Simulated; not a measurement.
**AuBr: stable or not**

It was reached by relaxing an invented guess, and it needn't be the stable form of this composition.

Level of theory: DFT PBE+D3(BJ), scalar-relativistic, plane waves, PAW. Settings of the last relaxation (4-atom cell): 420 eV, 8×8×4 k points, Gaussian smearing of 0.02 eV, no spin polarisation.

```cif
data_structure
_symmetry_space_group_name_H-M 'P 1'
_symmetry_Int_Tables_number 1
_cell_length_a 4.1821
_cell_length_b 4.1821
_cell_length_c 6.3230
_cell_angle_alpha 90.000
_cell_angle_beta 90.000
_cell_angle_gamma 91.568
_cell_volume 110.55
loop_
_atom_site_label
_atom_site_type_symbol
_atom_site_fract_x
_atom_site_fract_y
_atom_site_fract_z
_atom_site_occupancy
Au1 Au 0.00000 0.50000 0.00000 1
Au2 Au 0.50000 0.00000 0.00000 1
Br1 Br 0.75000 0.25000 0.31898 1
Br2 Br 0.25000 0.75000 0.68102 1
```

The zero of energy is the elements' standard structures at the same level; no fitted shifts are applied. The references include crystalline Br.

Q: These tests were run: energy against the elements; random kick, then relaxation without symmetry; phonons on a 2×2×1 q mesh. What do they show?

A:

```json
{"test": "energy against the elements", "result": "−0.011 eV/atom"}
{"test": "random kick, then relaxation without symmetry", "result": "returns"}
{"test": "phonons on a 2×2×1 q mesh", "result": "no imaginary mode on the mesh, but the interpolation dips to 17i cm⁻¹ between its points"}
```

It fails none of these tests outright. Other phases of the system weren't compared here, so this isn't yet thermodynamic stability. Undecided within the accuracy: energy against the elements and phonons on a 2×2×1 q mesh.

These runs have no spin–orbit coupling, which can matter for Au. The kick test ran on a coarse mesh. The run for the phonons used an 8×8×4 k mesh.

Wall-clock times, where recorded: PBE+D3(BJ) single point (4 atoms), 3.1 s; PBE+D3(BJ) cell relaxation (3 runs, 4 atoms), 17 to 24 s each; PBE+D3(BJ) phonon run, 8.9 min. They ran on one thread of Intel Xeon Platinum 8488C (Sapphire Rapids). Launch command: `dft run input.yaml --threads 1 --pin off --max-ram 2560MiB --backend cpu --events-out ev --progress --plain --runs-dir out`. This isn't a like-for-like benchmark. The hosts were shared, so the times are rough. The program was a development build.
